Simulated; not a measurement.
Computed with DFT PBE, scalar-relativistic, plane waves, PAW. Settings: cutoff 420 eV, Γ-centred meshes spaced at most about 0.3 Å⁻¹, and about 0.25 Å⁻¹ or finer for metals (2π included), Gaussian smearing. No spin polarisation.

These are static total energies at zero pressure.

Question: Order these relaxed structures of Li₃Hf₃Pb by energy, lowest first, with the energy over the lowest of them.
A. Space group P6mm (No. 183), hexagonal, a = 5.079 Å, c = 6.101 Å. Li is surrounded by 4 Li at 2.54 Å, 2 Pb at 2.88 Å, 2 Hf at 3.08 Å and 4 Hf at 3.31–3.46 Å; Hf on a site of symmetry 3m is surrounded by 3 Hf at 2.93 Å, 3 Hf at 3.18 Å, 6 Li at 3.31–3.46 Å and 3 Pb at 3.42 Å; Hf on a site of symmetry 6mm is surrounded by 2 Pb at 2.99–3.12 Å, 6 Li at 3.08 Å and 6 Hf at 3.18 Å; around Pb lie 6 Li at 2.88 Å, 2 Hf at 2.99–3.12 Å and 6 Hf at 3.42 Å.
B. Space group P1 (No. 1), triclinic, a = 5.524 Å, b = 5.590 Å, c = 5.807 Å, α = 62.3°, β = 62.7°, γ = 68.6°. Li on its first site has 1 Li at 2.29 Å, 1 Li at 2.53 Å, 1 Pb at 2.68 Å, 3 Hf at 2.76–2.89 Å and 2 Hf at 3.06–3.10 Å; Li on its second site has 2 Li at 2.29–2.31 Å, 2 Pb at 2.95–3.04 Å and 7 Hf at 3.09–3.42 Å; Hf on its first site has 2 Li at 2.76–2.89 Å, 2 Hf at 2.95–3.05 Å, 3 Li at 3.09–3.23 Å, 2 Hf at 3.23–3.25 Å, 2 Pb at 3.26–3.36 Å, 1 Li at 3.45 Å, 1 Pb at 3.57 Å and 1 Hf at 3.72 Å; Pb is surrounded by 6 Li at 2.68–3.14 Å and 6 Hf at 2.94–3.36 Å; 3 more sites not described.
C. Space group R32 (No. 155), trigonal, a = 5.417 Å, c = 16.251 Å. Li has 1 Pb at 2.58 Å, 4 Li at 2.72 Å, 1 Pb at 2.84 Å, 2 Hf at 2.92 Å and 4 Hf at 3.47–3.61 Å; around Hf lie 2 Li at 2.92 Å, 4 Hf at 3.03 Å, 2 Pb at 3.22 Å, 2 Hf at 3.34 Å and 4 Li at 3.47–3.61 Å; around Pb lie 3 Li at 2.58 Å, 3 Li at 2.84 Å and 6 Hf at 3.22 Å.
D. Space group P-1 (No. 2), triclinic, a = 5.391 Å, b = 5.394 Å, c = 6.134 Å, α = 66.7°, β = 68.8°, γ = 60.2°. Around Li on its first site lie 4 Li at 2.70 Å, 2 Pb at 2.70 Å, 2 Hf at 3.03 Å and 2 Hf at 3.27 Å; Li on its second site is surrounded by 4 Li at 2.70 Å, 2 Pb at 2.70 Å and 4 Hf at 3.07–3.22 Å; Hf on a site of symmetry 1 has 1 Li at 2.85 Å, 1 Li at 3.03 Å, 6 Hf at 3.03–3.26 Å, 1 Pb at 3.07 Å and 1 Li at 3.22 Å; Pb is surrounded by 6 Li at 2.70 Å and 4 Hf at 3.07–3.18 Å; 2 more sites not described.

Answer: A (0 meV/atom), C (32 meV/atom), D (53 meV/atom), B (127 meV/atom). Counting all near atoms (those within 1.25 times the shortest distance at each site; a plus sign parts nearer from farther groups; a slash parts the counts of unlike sites): A has Li 4+4, Hf 14/15, Pb 14; C has Li 8, Hf 14, Pb 6+6; D has Li 8/6+4, Hf 10/12, Pb 6+4; B has Li 2/2+2/1+4, Hf 11/12/14, Pb 11. Origin: A, B and D, invented; C, invented, then shaken at random and relaxed again. Even the lowest of the cells shown lies +0.11 eV/atom against the elements.

The k mesh leaves some 4 meV/atom of noise in the energy of each metallic cell. Spin–orbit coupling, which can matter for Hf and Pb, is left out. Cells relaxed within their symmetry can be saddle points. Some types were kept out of the candidates beforehand, so the set may lack a known form.
